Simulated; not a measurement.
ReOs₃C: from a trial structure to a relaxed crystal

All numbers below come from an electronic-structure code, DFT PBE, scalar-relativistic, plane waves, PAW. Cutoff 420 eV, Γ-centred k mesh, Gaussian smearing, no spin polarisation in the final step.

ReOs₃C was placed on the cubic perovskite structure type (Pm-3m, No. 221), with Re in place of Sr, C in place of Ti, Os in place of O, at a guessed volume.

```xyz
5
Lattice="3.8851 0.0000 0.0000 0.0000 3.8851 0.0000 0.0000 0.0000 3.8851" Properties=species:S:1:pos:R:3 pbc="T T T"
Re    0.0000    0.0000    0.0000
Os    0.0000    1.9426    1.9426
Os    1.9426    0.0000    1.9426
Os    1.9426    1.9426    0.0000
C     1.9426    1.9426    1.9426
```

Cell and atoms relax at zero pressure; the relaxation can't lower the symmetry of the start. After a coarse first stage the cell is made exact in the group found at 0.06 Å.

Formation energies are uncorrected and refer to the elements' standard structures at the same level.

(1) Describe the relaxed structure.

(2) What are its volume, energy, density and gap?

Answers

(1) It keeps Pm-3m (No. 221). The result still has the cubic perovskite structure. Conventional cell: a = 4.037 Å. Re is coordinated by 12 Os at 2.85 Å; Os is coordinated by 2 C at 2.02 Å; C is coordinated by 6 Os at 2.02 Å.

```cif
data_structure
_symmetry_space_group_name_H-M 'Pm-3m'
_symmetry_Int_Tables_number 221
_cell_length_a 4.0366
_cell_length_b 4.0366
_cell_length_c 4.0366
_cell_angle_alpha 90.000
_cell_angle_beta 90.000
_cell_angle_gamma 90.000
_cell_volume 65.77
loop_
_atom_site_label
_atom_site_type_symbol
_atom_site_symmetry_multiplicity
_atom_site_Wyckoff_symbol
_atom_site_fract_x
_atom_site_fract_y
_atom_site_fract_z
_atom_site_occupancy
Re1 Re 1 a 0.00000 0.00000 0.00000 1
Os1 Os 3 c 0.00000 0.50000 0.50000 1
C1 C 1 b 0.50000 0.50000 0.50000 1
```

(2) The volume per atom is 13.15 Å³ and the density is 19.41 g/cm³. The energy over the elements is 0.64 eV/atom and the gap on the 10×10×10 mesh is 0 eV (a metal).

The final run used a 10×10×10 mesh on its 5-atom cell and 0.10 eV smearing. The k mesh leaves about 4 meV/atom of noise in metals. Spin–orbit coupling is left out. A later test with randomly moved atoms lowered the energy by 40 meV/atom on a coarse mesh, so it isn't stable against such moves and is likely a saddle point held by symmetry.

Cost: 6 runs of about 4.2 core-minutes in all, on AMD EPYC 9R45 (Zen 5) (shared hosts).